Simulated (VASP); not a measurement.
# PbTe: energy along a vibration (SMASS = -2)

PbTe, I4mm (no. 107), 2 atoms in the cell. PBE, energy along a line of displacements; PAW potentials Pb_d, Te (PBE set).

Space group without the displacement: Fm-3m (no. 225); Mode: optical mode at Gamma along x; Step along the mode (Å): 0.01.

## Input

INCAR:
```
GGA = PE
PREC = Accurate
ENCUT = 360
EDIFF = 1E-7
ALGO = Normal
LREAL = False
LASPH = True
ISMEAR = 0
SIGMA = 0.03
ISYM = 0
LWAVE = False
LCHARG = False
IBRION = 0
SMASS = -2
POTIM = 1
NSW = 9
NELMIN = 4
IWAVPR = 11
KPAR = 2
```

KPOINTS:
```
Automatic mesh
0
Gamma
  7 7 7
  0 0 0
```

POSCAR:
```
TePb
1.0
    0.0000000000      3.2310000000      3.2310000000
    3.2310000000      0.0000000000      3.2310000000
    3.2310000000      3.2310000000      0.0000000000
Pb Te
1 1
Direct
    0.0023591647     -0.0023591647     -0.0023591647
    0.4961691307      0.5038308693      0.5038308693

    0.0038112306   0.0000000000   0.0000000000
   -0.0061887694   0.0000000000   0.0000000000
```

Commands:
```
cat potpaw_PBE.64/Pb_d/POTCAR potpaw_PBE.64/Te/POTCAR > POTCAR
mpirun -np 2 vasp_std > vasp.out
```

## Result

- Harmonic frequency (THz, negative if unstable): 1.36
- Force constant (eV/Å²): 0.60
- Cubic term (eV/Å³): 0.0
- Quartic term (eV/Å⁴): 4

Energy along the mode:

| Displacement (Å) | Energy (meV) |
|---|---|
| -0.040 | 0.492 |
| -0.030 | 0.274 |
| -0.020 | 0.121 |
| -0.010 | 0.030 |
| 0.000 | 0.000 |
| 0.010 | 0.030 |
| 0.020 | 0.121 |
| 0.030 | 0.274 |
| 0.040 | 0.491 |

OSZICAR:
```
N       E                     dE             d eps       ncg     rms          rms(c)
DAV:   1     0.136550978510E+03    0.13655E+03   -0.76191E+03  4832   0.105E+03
DAV:   2     0.201592904995E+01   -0.13454E+03   -0.13199E+03  5182   0.305E+02
DAV:   3    -0.740313871341E+01   -0.94191E+01   -0.92989E+01  6364   0.884E+01
DAV:   4    -0.761419495844E+01   -0.21106E+00   -0.21101E+00  5796   0.164E+01
DAV:   5    -0.762081680357E+01   -0.66218E-02   -0.66218E-02  6420   0.238E+00    0.336E+00
DAV:   6    -0.750207529572E+01    0.11874E+00   -0.28452E-01  6586   0.427E+00    0.209E+00
DAV:   7    -0.749885076869E+01    0.32245E-02   -0.86526E-02  5778   0.166E+00    0.921E-01
DAV:   8    -0.750060924839E+01   -0.17585E-02   -0.97165E-03  5266   0.116E+00    0.149E-01
DAV:   9    -0.750057156252E+01    0.37686E-04   -0.11098E-03  7478   0.404E-01    0.599E-02
DAV:  10    -0.750060692766E+01   -0.35365E-04   -0.12805E-04  4924   0.953E-02    0.203E-02
DAV:  11    -0.750061422828E+01   -0.73006E-05   -0.40213E-05  5726   0.592E-02    0.160E-02
DAV:  12    -0.750061407968E+01    0.14860E-06   -0.23458E-06  5806   0.119E-02    0.114E-02
[... left out ...]
      8 T=  3166. E= -.70916048E+01 F= -.75008313E+01 E0= -.75008313E+01  EK= 0.40923E+00 SP= 0.00E+00 SK= 0.00E+00
[... last step whole ...]
       N       E                     dE             d eps       ncg     rms          rms(c)
DAV:   1    -0.750040062417E+01    0.43066E-03   -0.12600E-01  5050   0.232E+00    0.393E-02
DAV:   2    -0.750061161244E+01   -0.21099E-03   -0.21667E-03  6892   0.476E-01    0.143E-02
DAV:   3    -0.750061298743E+01   -0.13750E-05   -0.29908E-05  6398   0.477E-02    0.964E-03
DAV:   4    -0.750061355983E+01   -0.57240E-06   -0.52715E-06  5988   0.236E-02    0.193E-03
DAV:   5    -0.750061360080E+01   -0.40970E-07   -0.61394E-07  5260   0.603E-03
      9 T=  3166. E= -.70913871E+01 F= -.75006136E+01 E0= -.75006136E+01  EK= 0.40923E+00 SP= 0.00E+00 SK= 0.00E+00
```

VASP 6.6.1 took 157 s on 2 cores (Intel Xeon Platinum 8259CL @ 2.50GHz (Skylake/Cascade Lake)), a shared host.
